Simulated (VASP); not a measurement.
# Mg (Fm-3m) in VASP: single point with PBE

Aim: the single point of Mg with PBE.

All numbers are computed with VASP 6.6.1; they aren't measurements. Logs are shortened: lines on timing, memory, paths and dates and some standing lists are left out, and cuts for length are marked.

**1. Starting point**

The structure is cubic, space group Fm-3m (No. 225). The conventional cell has a = 4.522 Å, b = 4.522 Å, c = 4.522 Å, α = 90.00°, β = 90.00°, γ = 90.00°. Mg (site symmetry m-3m) has 12 Mg at 3.20 Å as nearest neighbours.

This isn't the form of Mg at room conditions, which is hcp.

**2. Single point, PBE**

INCAR reads:

```
SYSTEM = Mg
  ALGO = Normal
  EDIFF = 1E-7
  ENCUT = 520
  GGA = PE
  ISIF = 2
  ISMEAR = -1
  LASPH = .True.
  LCHARG = .True.
  LELF = .True.
  LREAL = .False.
  LVHAR = .True.
  LWAVE = .False.
  NBANDS = 7
  NELM = 60
  PREC = Accurate
  SIGMA = 0.08
```

KPOINTS reads:

```
k-points
0
Gamma
  13 13 13
  0 0 0
```

POSCAR reads:

```
Mg
1.0
    0.0000000000      2.2611974869      2.2611974869
    2.2611974869      0.0000000000      2.2611974869
    2.2611974869      2.2611974869      0.0000000000
Mg
1
Direct
    0.0000000000      0.0000000000      0.0000000000
```

Potentials or basis: VASP PAW PBE potentials, release 64 (Mg).

On the command line:

```sh
cat potpaw_PBE.64/Mg/POTCAR > POTCAR
mpirun -np 1 vasp_std > vasp.out
```

OUTCAR:

```text
SYSTEM = Mg
   EDIFF = 1E-7
   ENCUT = 520
   GGA = PE
   ISIF = 2
   ISMEAR = -1
   LASPH = .True.
   LREAL = .False.
   NELM = 60
   PREC = Accurate

 ion  position               nearest neighbor table
   1  0.000  0.000  0.000-

  LATTYP: Found a face centered cubic cell.
 ALAT       =     4.5223949738

  Lattice vectors:

 A1 = (   0.0000000000,   2.2611974869,   2.2611974869)
 A2 = (   2.2611974869,   0.0000000000,   2.2611974869)
 A3 = (   2.2611974869,   2.2611974869,   0.0000000000)

Analysis of symmetry for initial positions (statically):
=====================================================================
 Subroutine PRICEL returns:
 Original cell was already a primitive cell.

 Routine SETGRP: Setting up the symmetry group for a
 face centered cubic supercell.

 Subroutine GETGRP returns: Found 48 space group operations
 (whereof 48 operations were pure point group operations)
 out of a pool of 48 trial point group operations.

The static configuration has the point symmetry O_h .

Analysis of symmetry for dynamics (positions and initial velocities):
=====================================================================
 Subroutine PRICEL returns:
 Original cell was already a primitive cell.

 Routine SETGRP: Setting up the symmetry group for a
 face centered cubic supercell.

 Subroutine GETGRP returns: Found 48 space group operations
 (whereof 48 operations were pure point group operations)
 out of a pool of 48 trial point group operations.

The dynamic configuration has the point symmetry O_h .

 Subroutine INISYM returns: Found 48 space group operations
 (whereof 48 operations are pure point group operations),
 and found     1 'primitive' translations

----------------------------------------------------------------------------------------

                                     Primitive cell

  volume of cell :      23.1231

  direct lattice vectors                    reciprocal lattice vectors
     0.000000000  2.261197487  2.261197487    -0.221121774  0.221121774  0.221121774
     2.261197487  0.000000000  2.261197487     0.221121774 -0.221121774  0.221121774
     2.261197487  2.261197487  0.000000000     0.221121774  0.221121774 -0.221121774

  length of vectors
     3.197816153  3.197816153  3.197816153     0.382994147  0.382994147  0.382994147

  position of ions in fractional coordinates (direct lattice)
     0.000000000  0.000000000  0.000000000

  ion indices of the primitive-cell ions
   primitive index   ion index
                 1           1

----------------------------------------------------------------------------------------

 KPOINTS: k-points

Automatic generation of k-mesh.
 Grid dimensions read from file:
 generate k-points for:   13   13   13

 Generating k-lattice:

  Cartesian coordinates                     Fractional coordinates (reciprocal lattice)
    -0.017009367  0.017009367  0.017009367     0.076923077  0.000000000  0.000000000
     0.017009367 -0.017009367  0.017009367     0.000000000  0.076923077  0.000000000
     0.017009367  0.017009367 -0.017009367     0.000000000  0.000000000  0.076923077

  Length of vectors
     0.029461088  0.029461088  0.029461088

  Shift w.r.t. Gamma in fractional coordinates (k-lattice)
     0.000000000  0.000000000  0.000000000

 Subroutine IBZKPT returns following result:
 ===========================================

 Found     84 irreducible k-points:

 Following reciprocal coordinates:
            Coordinates               Weight
  0.000000  0.000000  0.000000      1.000000
  0.076923  0.000000  0.000000      8.000000
  0.153846  0.000000  0.000000      8.000000
  0.230769  0.000000  0.000000      8.000000
  0.307692  0.000000  0.000000      8.000000
  0.384615  0.000000  0.000000      8.000000
[... 16 lines left out ...]
  0.384615  0.153846  0.000000     24.000000
  0.461538  0.153846  0.000000     24.000000
 [... further k-points ...]
   k-points           NKPTS =     84   k-points in BZ     NKDIM =     84   number of bands    NBANDS=      7
   number of dos      NEDOS =    301   number of ions     NIONS =      1
   total plane-waves  NPLWV =  13824
   dimension x,y,z NGX =    24 NGY =   24 NGZ =   24
   dimension x,y,z NGXF=    48 NGYF=   48 NGZF=   48
   ions per type =               1
   NGX,Y,Z   is equivalent  to a cutoff of  12.48, 12.48, 12.48 a.u.
   NGXF,Y,Z  is equivalent  to a cutoff of  24.95, 24.95, 24.95 a.u.
 SYSTEM =  Mg
   PREC   = accura    normal or accurate (medium, high low for compatibility)
   ISTART =      0    job   : 0-new  1-cont  2-samecut
   ICHARG =      2    charge: 1-file 2-atom 10-const
   ISPIN  =      1    spin polarized calculation?
   LNONCOLLINEAR =      F non collinear calculations
   LSORBIT =      F    spin-orbit coupling
   LASPH  =      T    aspherical Exc in radial PAW
   ENCUT  =  520.0 eV  38.22 Ry    6.18 a.u.   5.95  5.95  5.95*2*pi/ulx,y,z
   NELM   =     60;   NELMIN=  2; NELMDL= -5     # of ELM steps
   EDIFF  = 0.1E-06   stopping-criterion for ELM
   LREAL  =      F    real-space projection
   EDIFFG = 0.1E-05   stopping-criterion for IOM
   NSW    =      0    number of steps for IOM
   IBRION =     -1    ionic relax: 0-MD 1-quasi-New 2-CG
   NFREE  =      0    steps in history (QN), initial steepest desc. (CG)
   ISIF   =      2    stress and relaxation
   ISYM   =      2    0-nonsym 1-usesym 2-fastsym
   POTIM  = 0.5000    time-step for ionic-motion
   TEBEG  =    0.0;   TEEND  =   0.0 temperature during run
   PSTRESS=    0.0 pullay stress
   NELECT =       2.0000    total number of electrons
   NUPDOWN=      -1.0000    fix difference up-down
   EMIN   =  10.00;   EMAX   =-10.00  energy-range for DOS
   EFERMI =   0.00;   METHOD = LEGACY
   ISMEAR =    -1;   SIGMA  =   0.08  broadening in eV -4-tet -1-fermi 0-gaus
   EFERMI_NEDOS =   21; number of points for ismear=-14 and -15
   IALGO  =     38    algorithm
   IMIX   =      4    mixing-type and parameters
     AMIX     =   0.40;   BMIX     =  1.00
     AMIX_MAG =   1.60;   BMIX_MAG =  1.00
  volume/ion in A,a.u.               =      23.12       156.04
  Fermi-wavevector in a.u.,A,eV,Ry     =   0.723996  1.368155  7.131774  0.524171
  Thomas-Fermi vector in A             =   1.814354
   LORBIT       =      0    0 simple, 1 ext, 2 COOP (PROOUT), +10 PAW based schemes
   GGA     = PE    functional components
   LHFCALC =     F    Hartree Fock is set to
   AEXX    =    0.0000 exact exchange contribution
   IVDW    =     0    specifies the selected vdW correction
   LEPSILON=     F    determine dielectric tensor
   LRPA    =     F    only Hartree local field effects (RPA)
 non-spin polarized calculation
  energy-cutoff  :      520.00
  volume of cell :       23.12
 maximum number of plane-waves:       632
   NGX = 11   NGY = 11   NGZ = 11

 number of electron       2.0000000 magnetization

 Free energy of the ion-electron system (eV)
  ---------------------------------------------------
  ext. energy  EPLUGINS =         0.00000000
  ---------------------------------------------------
  free energy    TOTEN  =        -1.49833229 eV

  energy without entropy =       -1.48913156  energy(sigma->0) =       -1.49373192

 E-fermi :   2.5841     XC(G=0):  -8.4693

 val. band max:        2.5612387837   @ k =  -0.3077   0.3846   0.0769
 cond. band min:       2.6481635371   @ k =   0.4615   0.0769   0.0000
 fundamental gap:      0.0869247533
 Fermi energy:         2.5840971753

 k-point     1 :       0.0000    0.0000    0.0000
  band No.  band energies     occupation
      1      -4.3054      2.00000
      2      14.8991      0.00000
      3      14.8991      0.00000
      4      14.8991      0.00000
      5      16.7926      0.00000
      6      16.7926      0.00000
      7      16.7926      0.00000

 k-point     2 :       0.0769    0.0000    0.0000
  band No.  band energies     occupation
      1      -4.1745      2.00000
      2      13.0396      0.00000
      3      14.6044      0.00000
      4      14.6044      0.00000
      5      16.7899      0.00000
      6      17.3083      0.00000
      7      17.3083      0.00000

 k-point     3 :       0.1538    0.0000    0.0000
  band No.  band energies     occupation
      1      -3.7827      2.00000
      2      10.5165      0.00000
      3      14.1366      0.00000
      4      14.1366      0.00000
      5      16.4363      0.00000
      6      18.3989      0.00000
      7      18.3989      0.00000

 k-point     4 :       0.2308    0.0000    0.0000
  band No.  band energies     occupation
      1      -3.1333      2.00000
      2       8.0908      0.00000
      3      13.7869      0.00000
      4      13.7869      0.00000
      5      16.1087      0.00000
      6      17.2653      0.00000
      7      17.2653      0.00000

 k-point     5 :       0.3077    0.0000    0.0000
  band No.  band energies     occupation
      1      -2.2314      2.00000
      2       5.8385      0.00000
      3      13.6162      0.00000
      4      13.6162      0.00000
      5      15.9310      0.00000
      6      16.1535      0.00000
      7      16.1535      0.00000

 k-point     6 :       0.3846    0.0000    0.0000
  band No.  band energies     occupation
      1      -1.0845      2.00000
      2       3.7863      0.00000
      3      13.6300      0.00000
      4      13.6300      0.00000
      5      15.2731      0.00000
      6      15.2731      0.00000
      7      15.9318      0.00000

 k-point     7 :       0.4615    0.0000    0.0000
  band No.  band energies     occupation
      1       0.2886      2.00000
      2       1.9595      1.99919
      3      13.7733      0.00000
      4      13.7733      0.00000
      5      14.6943      0.00000
      6      14.6943      0.00000
      7      16.0404      0.00000
[... 121 lines left out ...]
 k-point    20 :       0.1538    0.1538    0.0000
  band No.  band energies     occupation
      1      -3.6091      2.00000
      2      12.0937      0.00000
      3      12.4309      0.00000
      4      12.4309      0.00000
      5      14.7596      0.00000
      6      15.8733      0.00000
      7      20.3805      0.00000

 k-point    21 :       0.2308    0.1538    0.0000
  band No.  band energies     occupation
      1      -3.1332      2.00000
      2       9.9849      0.00000
      3      11.8925      0.00000
      4      12.5746      0.00000
      5      13.8182      0.00000
      6      15.5494      0.00000
      7      20.5636      0.00000

 k-point    22 :       0.3077    0.1538    0.0000
  band No.  band energies     occupation
      1      -2.4025      2.00000
      2       7.6932      0.00000
      3      11.5703      0.00000
      4      12.0821      0.00000
      5      13.0496      0.00000
      6      16.6583      0.00000
      7      19.7815      0.00000

 k-point    23 :       0.3846    0.1538    0.0000
  band No.  band energies     occupation
      1      -1.4228      2.00000
      2       5.5391      0.00000
      3      11.2217      0.00000
      4      11.4654      0.00000
      5      12.7925      0.00000
      6      18.2936      0.00000
      7      18.7794      0.00000

 k-point    24 :       0.4615    0.1538    0.0000
  band No.  band energies     occupation
      1      -0.2038      2.00000
      2       3.5769      0.00001
      3      10.4147      0.00000
      4      11.5792      0.00000
      5      12.8782      0.00000
      6      17.9487      0.00000
      7      19.6615      0.00000

 [... further k-points ...]

------------------------ aborting loop because EDIFF is reached ----------------------------------------

  FORCE on cell =-STRESS in cart. coord.  units (eV):
  Direction    XX          YY          ZZ          XY          YZ          ZX
  --------------------------------------------------------------------------------------
  -------------------------------------------------------------------------------------
  Total       -0.0144321     -0.0144321     -0.0144321      0.0000000     -0.0000000     -0.0000000
  in kB       -0.9999907     -0.9999907     -0.9999907      0.0000000     -0.0000000     -0.0000000
  external PRESSURE =      -0.9999907 kB  Pullay stress =       0.0000000 kB

 VOLUME and BASIS-vectors are now :
 -----------------------------------------------------------------------------
  energy-cutoff  :      520.00
  volume of cell :       23.12
      direct lattice vectors                 reciprocal lattice vectors
     0.000000000  2.261197487  2.261197487    -0.221121774  0.221121774  0.221121774
     2.261197487  0.000000000  2.261197487     0.221121774 -0.221121774  0.221121774
     2.261197487  2.261197487  0.000000000     0.221121774  0.221121774 -0.221121774

 POSITION                                       TOTAL-FORCE (eV/Angst)
 -----------------------------------------------------------------------------------
      0.00000      0.00000      0.00000        -0.000000      0.000000      0.000000
 -----------------------------------------------------------------------------------
    total drift:                               -0.000000      0.000000      0.000000

  FREE ENERGIE OF THE ION-ELECTRON SYSTEM (eV)
  ---------------------------------------------------
  free  energy   TOTEN  =        -1.4983322948 eV

  energy  without entropy=       -1.4891315550  energy(sigma->0) =       -1.49373192
```

It took 7.8 s on 1 thread of Intel Xeon Platinum 8259CL at 2.50GHz (Skylake/Cascade Lake), shared host; peak memory 0.14 GiB.

Results:

```yaml
Free_energy: -1.4983 eV
Pressure: -0.1 GPa
Band_gap_on_the_k_mesh: none (metal or under the smearing width)
```

Levels at points of the mesh, in eV from the Fermi level:
```csv
k point,band 1,band 2,band 3,band 4,band 5
"(0.00, 0.00, 0.00)",-6.89,12.32,12.32,12.32,14.21
```
